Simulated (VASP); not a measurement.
# Al7GaN8 (P3m1) in VASP: further runs, part 3 of 3

VASP 6.6.1.

## 4. Dielectric tensor, PBEsol

The input, INCAR:

```
ALGO = Normal
EDIFF = 1E-8
ENCUT = 600
GGA = PS
ISIF = 2
ISMEAR = 0
KPAR = 8
LASPH = True
LCHARG = False
LEPSILON = True
LREAL = False
LWAVE = False
NELM = 80
PREC = Accurate
SIGMA = 0.03
```

The input, KPOINTS:

```
k-points
0
Gamma
  6 6 6
```

The input, POSCAR:

```
Al7GaN8                                 
1.0
    0.0000000000     -0.0000000000     -5.0132011081
    3.1202213320      5.4043818796      0.0000000000
    3.1202213320     -5.4043818796     -0.0000000000
  Ga              Al              N             
     1     7     8
Direct
     0.9993559374402282    0.1666666699999979    0.3333333300000021
     0.0004012475734887    0.1661262908328143    0.8330631404164103
     0.0004012475734887    0.6669368595835897    0.3338737091671857
     0.0004012475734887    0.6669368595835897    0.8330631404164103
     0.5006684819592264    0.3341353741730766    0.6682707583461469
     0.5006684819592264    0.3341353741730766    0.1658646258269235
     0.5009202036931448    0.8333333300000021    0.6666666699999979
     0.5006684819592264    0.8317292416538531    0.1658646258269235
     0.6092136488084438    0.1666666699999979    0.3333333300000021
     0.6205875339636459    0.1662356202893700    0.8331178051446845
     0.6205875339636459    0.6668821948553155    0.3337643797106300
     0.6205875339636459    0.6668821948553155    0.8331178051446845
     0.1218768929309610    0.3367868077570425    0.6735736255140858
     0.1218768929309610    0.3367868077570425    0.1632131922429575
     0.1199077407762108    0.8333333300000021    0.6666666699999979
     0.1218768929309610    0.8264263744859142    0.1632131922429575
```

Potentials or basis: VASP PAW PBE potentials, release 64 (Ga_d, Al, N).

Launch:

```console
$ cat potpaw_PBE.64/Ga_d/POTCAR potpaw_PBE.64/Al/POTCAR potpaw_PBE.64/N/POTCAR > POTCAR
$ mpirun -np 8 vasp_std > vasp.out
```

OUTCAR:

```text
EDIFF = 1E-8
   ENCUT = 600
   GGA = PS
   ISIF = 2
   ISMEAR = 0
   LASPH = True
   LEPSILON = True
   LREAL = False
   NELM = 80
   PREC = Accurate

 ion  position               nearest neighbor table
   1  0.999  0.167  0.333-  14 1.94  13 1.94  16 1.94   9 1.96   6 3.09   5 3.09   8 3.09   6 3.10
                             8 3.10   5 3.10   4 3.12   4 3.12   2 3.12   3 3.12   3 3.12   2 3.12
   2  0.000  0.166  0.833-  13 1.89  14 1.89  15 1.90  10 1.90   7 3.08   5 3.08   6 3.08   5 3.09
                             6 3.09   7 3.09   3 3.12   4 3.12   1 3.12   1 3.12   3 3.13   4 3.13
   3  0.000  0.667  0.334-  16 1.89  14 1.89  15 1.90  11 1.90   7 3.08   8 3.08   6 3.08   8 3.09
                             6 3.09   7 3.09   2 3.12   4 3.12   1 3.12   1 3.12   2 3.13   4 3.13
   4  0.000  0.667  0.833-  13 1.89  16 1.89  15 1.90  12 1.90   7 3.08   5 3.08   8 3.08   8 3.09
                             5 3.09   7 3.09   3 3.12   2 3.12   1 3.12   1 3.12   3 3.13   2 3.13
   5  0.501  0.334  0.668-   9 1.89  10 1.90  12 1.90  13 1.90   2 3.08   4 3.08   2 3.09   4 3.09
                             1 3.09   1 3.10   8 3.11   6 3.11   7 3.12   7 3.12   8 3.14   6 3.14
   6  0.501  0.334  0.166-   9 1.89  10 1.90  11 1.90  14 1.90   2 3.08   3 3.08   2 3.09   3 3.09
                             1 3.09   1 3.10   8 3.11   5 3.11   7 3.12   7 3.12   8 3.14   5 3.14
   7  0.501  0.833  0.667-  12 1.90  11 1.90  10 1.90  15 1.91   4 3.08   3 3.08   2 3.08   4 3.09
                             3 3.09   2 3.09   6 3.12   6 3.12   8 3.12   5 3.12   8 3.12   5 3.12
   8  0.501  0.832  0.166-   9 1.89  11 1.90  12 1.90  16 1.90   3 3.08   4 3.08   3 3.09   4 3.09
                             1 3.09   1 3.10   5 3.11   6 3.11   7 3.12   7 3.12   5 3.14   6 3.14
   9  0.609  0.167  0.333-   6 1.89   5 1.89   8 1.89   1 1.96
[... 1494 lines left out ...]
           0.000000     0.000000     4.837406
 ------------------------------------------------------

 PIEZOELECTRIC TENSOR (including local field effects)  for field in x, y, z        (e  Angst)
          XX          YY          ZZ          XY          YZ          ZX
  --------------------------------------------------------------------------------
  x     0.00000     0.00000     0.00000     0.43828     0.00000     3.81502
  y     0.43828    -0.43828     0.00000     0.00000     3.81502     0.00000
  z     3.08558     3.08558    -5.10095     0.00000     0.00000     0.00000

 PIEZOELECTRIC TENSOR (including local field effects)  for field in x, y, z        (C/m^2)
          XX          YY          ZZ          XY          YZ          ZX
  --------------------------------------------------------------------------------
  x     0.00000     0.00000     0.00000     0.04153     0.00000     0.36152
  y     0.04153    -0.04153     0.00000     0.00000     0.36152     0.00000
  z     0.29240     0.29240    -0.48338     0.00000     0.00000     0.00000

 BORN EFFECTIVE CHARGES (including local field effects) (in |e|, cummulative output)
 ---------------------------------------------------------------------------------
 ion    1
    1     2.51105     0.00000     0.00000
    2     0.00000     2.51105     0.00000
    3    -0.00000     0.00000     2.70150
 ion    2
    1     2.50390    -0.05620     0.02147
    2    -0.05620     2.56880     0.01239
    3     0.01261     0.00728     2.62640
 ion    3
    1     2.50390     0.05620    -0.02147
    2     0.05620     2.56880     0.01239
    3    -0.01261     0.00728     2.62640
 ion    4
    1     2.60124     0.00000    -0.00000
    2     0.00000     2.47146    -0.02479
    3     0.00000    -0.01456     2.62640
 ion    5
[... 32 lines left out ...]
    1    -2.59519     0.06129     0.03889
    2     0.06129    -2.52442    -0.02245
    3     0.00356    -0.00206    -2.66500
 ion   14
    1    -2.48903     0.00000     0.00000
    2    -0.00000    -2.63058     0.04491
    3     0.00000     0.00411    -2.66500
 ion   15
    1    -2.48611     0.00000     0.00000
    2     0.00000    -2.48611    -0.00000
    3     0.00000     0.00000    -2.67842
 ion   16
    1    -2.59519    -0.06129    -0.03889
    2    -0.06129    -2.52442    -0.02245
    3    -0.00356    -0.00206    -2.66500
```

OSZICAR:

```text
N       E                     dE             d eps       ncg     rms          rms(c)
DAV:   1     0.676018449598E+03    0.67602E+03   -0.35729E+04  3242   0.194E+03
DAV:   2    -0.263458653275E+02   -0.70236E+03   -0.66876E+03  3774   0.509E+02
DAV:   3    -0.134672904578E+03   -0.10833E+03   -0.10635E+03  3602   0.170E+02
[... 11 lines left out ...]
RMM:   8    -0.192993721507E+01   -0.16922E-03    0.13642E-06  6603   0.924E-03    0.156E-03
RMM:   9    -0.193011908041E+01   -0.18187E-03   -0.57234E-07  6692   0.336E-03    0.757E-04
RMM:  10    -0.193010620777E+01    0.12873E-04    0.74207E-08  6696   0.135E-03    0.304E-04
RMM:  11    -0.193011008543E+01   -0.38777E-05    0.10385E-07  7033   0.485E-04    0.874E-05
RMM:  12    -0.193011063323E+01   -0.54780E-06   -0.97231E-08  6845   0.207E-04    0.254E-05
RMM:  13    -0.193010930077E+01    0.13325E-05   -0.83594E-08  4682   0.138E-04    0.120E-05
RMM:  14    -0.193010958985E+01   -0.28908E-06   -0.40235E-08  3731   0.126E-04    0.219E-06
```

stdout:

```text
POSCAR found type information on POSCAR GaAlN
 POSCAR found :  3 types and      16 ions
 scaLAPACK will be used
 -----------------------------------------------------------------------------
|                                                                             |
[... 47 lines left out ...]
 dielectric tensor                  component  3 :    -0.034     0.008     5.016
 Linear response to external field, progress :
  Direction:   1
 dielectric tensor                  component  1 :     4.628     0.000     0.000
 Linear response to external field, progress :
  Direction:   2
 dielectric tensor                  component  2 :    -0.050     4.628    -0.000
 Linear response to external field, progress :
  Direction:   3
 dielectric tensor                  component  3 :    -0.033     0.009     4.837
 Born effective charges drift removed
```

Run time: 16 min. Hardware: 8 MPI ranks of Intel Xeon Platinum 8488C (Sapphire Rapids), shared host; peak memory 2.1 GiB.

Results:

```yaml
Band_gap_on_the_k_mesh: 3.79 eV, direct
Electronic_dielectric_tensor_diagonal: 4.63, 4.63, 4.84
Born_charges_mean_of_the_diagonal: Ga +2.57; Al +2.57, +2.58, +2.56; N -2.54, -2.57, -2.59, -2.55 e
```

Levels at points of the mesh, in eV from the valence-band top:
```tsv
k point	band 35	band 36	band 37	band 38	band 39	band 40
(0.00, 0.00, 0.00)	-0.13	-0.13	0.00	3.79	5.29	5.63
(0.50, 0.00, 0.00)	-0.60	-0.41	-0.41	4.79	5.13	5.13
(0.00, 0.50, 0.00)	-0.47	-0.42	-0.31	5.52	5.61	5.83
(0.50, 0.50, 0.00)	-1.02	-0.90	-0.89	5.97	6.25	6.34
```

Electronic dielectric tensor:
```
4.63 0.00 0.00
0.00 4.63 0.00
0.00 0.00 4.84
```

Born effective charge tensors (e):
atom 1, Ga
```
2.51 0.00 0.00
0.00 2.51 0.00
0.00 0.00 2.70
```
atom 2, Al
```
 2.50 -0.06  0.02
-0.06  2.57  0.01
 0.01  0.01  2.63
```
atom 3, Al
```
 2.50  0.06 -0.02
 0.06  2.57  0.01
-0.01  0.01  2.63
```
atom 4, Al
```
 2.60  0.00  0.00
 0.00  2.47 -0.02
 0.00 -0.01  2.63
```
atom 5, Al
```
 2.50  0.02 -0.08
 0.02  2.53  0.05
 0.13 -0.07  2.71
```
atom 6, Al
```
 2.54  0.00  0.00
 0.00  2.49 -0.10
 0.00  0.15  2.71
```
atom 7, Al
```
2.50 0.00 0.00
0.00 2.50 0.00
0.00 0.00 2.69
```
atom 8, Al
```
 2.50 -0.02  0.08
-0.02  2.53  0.05
-0.13 -0.07  2.71
```
atom 9, N
```
-2.46  0.00  0.00
 0.00 -2.46  0.00
 0.00  0.00 -2.72
```
atom 10, N
```
-2.51  0.01  0.00
 0.01 -2.52  0.00
-0.02 -0.01 -2.67
```
atom 11, N
```
-2.51 -0.01  0.00
-0.01 -2.52  0.00
 0.02 -0.01 -2.67
```
atom 12, N
```
-2.52  0.00  0.00
 0.00 -2.51  0.00
 0.00  0.02 -2.67
```
atom 13, N
```
-2.60  0.06  0.04
 0.06 -2.52 -0.02
 0.00  0.00 -2.67
```
atom 14, N
```
-2.49  0.00  0.00
 0.00 -2.63  0.04
 0.00  0.00 -2.67
```
atom 15, N
```
-2.49  0.00  0.00
 0.00 -2.49  0.00
 0.00  0.00 -2.68
```
atom 16, N
```
-2.60 -0.06 -0.04
-0.06 -2.52 -0.02
 0.00  0.00 -2.67
```

 PBEsol gaps usually lie below the measured ones, often by a third to a half.

## 5. Summary

```csv
task,k mesh,cutoff (eV),by perturbation theory,monkhorst-Pack mesh,gap on the mesh (eV)
band structure,6 × 6 × 5,520,-,-,3.79
phonons,6 × 6 × 4,600,no,-,-
dielectric tensor,6 × 6 × 6,600,-,no,3.79
```

Alike in all rows: level PBEsol; potentials or basis VASP PAW PBE potentials, release 64 (Ga_d, Al, N); no spin polarisation; cell as given; smearing gaussian 0.03 eV.

Absolute energies hang on the potentials; compare differences alone.
